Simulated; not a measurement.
## Field gradients at the nuclei in WO3 under strain

The cell is a diffraction structure from the COD, relaxed with PBE at fixed cell and then changed (z stretched by 2 %, ions relaxed).

```xyz
12
Lattice="7.2980 0.0000 0.0000 -3.6490 6.3203 0.0000 0.0000 0.0000 3.9770" Properties=species:S:1:pos:R:3 pbc="T T T"
W     3.6490    0.0000    0.0000
W     1.8245    3.1601    0.0000
W    -1.8245    3.1601    0.0000
O     3.6490    0.0000    1.9885
O     1.8245    3.1601    1.9885
O    -1.8245    3.1601    1.9885
O     0.0000    2.6765    0.0000
O     4.9801    1.3382    0.0000
O     1.3311    4.9820    0.0000
O     3.6490    3.6438    0.0000
O    -1.3311    4.9820    0.0000
O     2.3179    1.3382    0.0000
```

Sites (sets of like atoms) are named by element and the number of their first atom in this list.

The numbers come from a DFT calculation (PBE, plane waves and PAW, scalar-relativistic, 420 eV cutoff, Γ-centred 5×5×8 k-points, Fermi–Dirac smearing 0.02 eV).

V_zz is the principal component of the electric field gradient with the largest magnitude, η = (V_xx − V_yy)/V_zz and C_Q = eQV_zz/h.

O-17: I = 5/2, Q = -25.58 mb. Nuclear quadrupole moments: year-2017 set (Pyykkö).

Problem. Which values are expected at the nuclei?

Solution. 

```tsv
site	atoms (order as listed)	first shell	V_zz (10²¹ V/m²)	η	C_Q (MHz)
W	1, 2, 3	6 O at 1.89–1.99 Å	29.1	0.35	–
O4	4, 5, 6	2 W at 1.99 Å, angle 180°	5.41	0.00	-3.34
O7	7, 8, 9, 10, 11, 12	2 W at 1.89 Å, angle 150°	1.88	0.11	-1.16
```

At O4 V_zz points along the line of its two bonds (within 1°). At O7 V_zz runs parallel to the line that joins its two neighbours (within 1°).

W has no stable isotope with a ground-state quadrupole moment in the table, so no C_Q is given.

Without spin–orbit coupling the gradients at and beside W can be off by some per cent, at some sites by more.

The relaxation (2 steps) took 8.1 s of wall time (29 s of CPU time) and 0.7 GiB at its peak, on 4 threads of Arm Neoverse V2 (aarch64; 8 cores open to the job, memory cap 8.0 GiB, no GPU), a shared host with a load of 0.6 a core.
